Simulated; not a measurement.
# Si started at a second open point in wurtzite GaN, 97 atoms, charge 0

All numbers come from an electronic-structure code (PAW, plane waves, no spin–orbit coupling) at the single k point (¼, ¼, ¼) without its symmetry partners. The atoms were relaxed with PBEsol in a fixed cell; other functionals are single points on those atoms unless said otherwise. The valence top and gap of the host come from its small cell on a dense mesh, with the band extrema sought between the mesh points, lined up by the mean potential, PBEsol gap 1.87 eV, HSE06 gap 3.19 eV, r²SCAN gap 2.35 eV.

Cell: a = 9.548 Å, b = 11.025 Å, c = 10.371 Å, α = 90.00°, β = 90.00°, γ = 90.00°.

Nearest atoms after relaxation, from the placed atom (for vacancies from the middle of the vacant sites): N at 1.77 Å, N at 2.13 Å, Ga at 2.19 Å, Ga at 2.36 Å, Ga at 2.37 Å, N at 2.43 Å, Ga at 2.56 Å, Ga at 2.66 Å.

Chemical potentials μ are those of reference phases of the elements at zero temperature by the same functional (the usual solids, diamond for C, grey Sn, and the molecules H2, N2, O2, F2, Cl2, Br2 and S8).

| functional | E(defect) − E(host) − Σ nμ + q·E_VBM (eV) | monopole (eV) | alignment (eV) | formation energy at E_F = VBM (eV) | moment (μB) | wall time, shared host |
| --- | --- | --- | --- | --- | --- | --- |
| PBEsol | 7.76 | 0.00 | 0.00 | 7.76 | 0 (no spin) | 22 s on NVIDIA GB200 (relaxation) |
| HSE06 | 8.61 | 0.00 | 0.00 | 8.61 | 0 (no spin) | 36 s on NVIDIA GB200 |
| r²SCAN | 8.60 | 0.00 | 0.00 | 8.60 | 0 (no spin) | 4.4 s on NVIDIA GB200 |

HSE06 one-electron levels near the gap (the ten most localised at most), from the host's valence top:

```csv
level (eV),spin,filling,atoms sharing it,element of the atom with most weight
-0.21,both,2.00,59.5,spread
-0.09,both,2.00,56.9,spread
1.18,both,2.00,7.6,N
2.25,both,2.00,8.2,Si
```

r²SCAN one-electron levels near the gap (the ten most localised at most), from the host's valence top:

```tsv
level (eV)	spin	filling	atoms sharing it	element of the atom with most weight
-0.19	both	2.00	60.2	spread
-0.07	both	2.00	57.4	spread
1.14	both	2.00	7.8	N
2.07	both	2.00	8.7	Si
```

The charge may sit partly in a band of the host, at the cell's one k point and not at the band edge; then the formation energy is too high and the charge correction doesn't apply as it stands.

All elements are taken at their own reference at once; growth conditions shift these energies, within the limits that competing phases set.

One k point and a cell of this size can leave errors of several tenths of an eV in such numbers.
